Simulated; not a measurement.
## In₂Ga₃As₃, before and after

This trial cell of In₂Ga₃As₃ was written down by chemical analogy (P-4m2, No. 115). Its size is a guess.

POSCAR.start

```
In Ga As
1.0
     4.02000    0.00000    0.00000
     0.00000    4.02000    0.00000
     0.00000    0.00000   10.90000
In Ga As
2 3 3
Direct
  0.50000 0.00000 0.37500
  0.00000 0.50000 0.62500
  0.50000 0.00000 0.87500
  0.00000 0.00000 0.50000
  0.00000 0.50000 0.12500
  0.50000 0.50000 0.75000
  0.50000 0.50000 0.25000
  0.00000 0.00000 0.00000
```

Level of theory: DFT PBE, scalar-relativistic, plane waves, PAW. Cutoff 420 eV, Gaussian smearing, Γ-centred meshes. Cell and atoms relax first on a coarse mesh, the cell is then made exact in the group found at 0.06 to 0.08 Å, and last on a converged mesh; the steps can't lower the symmetry of their start. No spin polarisation.

POSCAR.end

```
In Ga As
1.0
     4.09160    0.00000    0.00000
     0.00000    4.09160    0.00000
     0.00000    0.00000   12.85163
In Ga As
2 3 3
Direct
  0.50000 0.00000 0.35286
  0.00000 0.50000 0.64714
  0.50000 0.00000 0.88868
  0.00000 0.00000 0.50000
  0.00000 0.50000 0.11132
  0.50000 0.50000 0.77825
  0.50000 0.50000 0.22175
  0.00000 0.00000 0.00000
```

The symmetry stays P-4m2 (No. 115). The volume per atom grows by 22.1 %, from 22.0 to 26.9 Å³. The shortest distance goes from 2.43 Å (Ga–As, In–As and In–Ga) to 2.49 Å (Ga–As). The ratio c/a of the conventional cell changes by a factor of 1.16.

| Property | Result |
| --- | --- |
| Volume per atom | 26.89 Å³ |
| Density | 5.12 g/cm³ |
| Formation energy | −0.14 eV/atom |
| Gap on the 8×8×4 mesh of the 8-atom cell | 0 eV (a metal) |

Formation energies are uncorrected and refer to the elements' standard structures at the same level.

The last run used Gaussian smearing of 0.10 eV. The reference form of As is held partly by dispersion forces, which this level lacks. A structure relaxed within its symmetry needn't be a true minimum. Another cell of the same search, in R3m, lies 53 meV/atom lower, so this cell isn't the stable form at this level.

Run times: 3 of the runs behind this (PBE cell relaxation; inputs of 8 atoms) needed 38 s to 9.8 min of wall time each, on one thread of Intel Xeon 6975P-C (Granite Rapids). Launch command: `dft run input.yaml --threads 1 --pin off --max-ram 2560MiB --backend cpu --events-out ev --progress --plain --runs-dir out`. The hosts were shared, so the times are rough. The program was a development build.
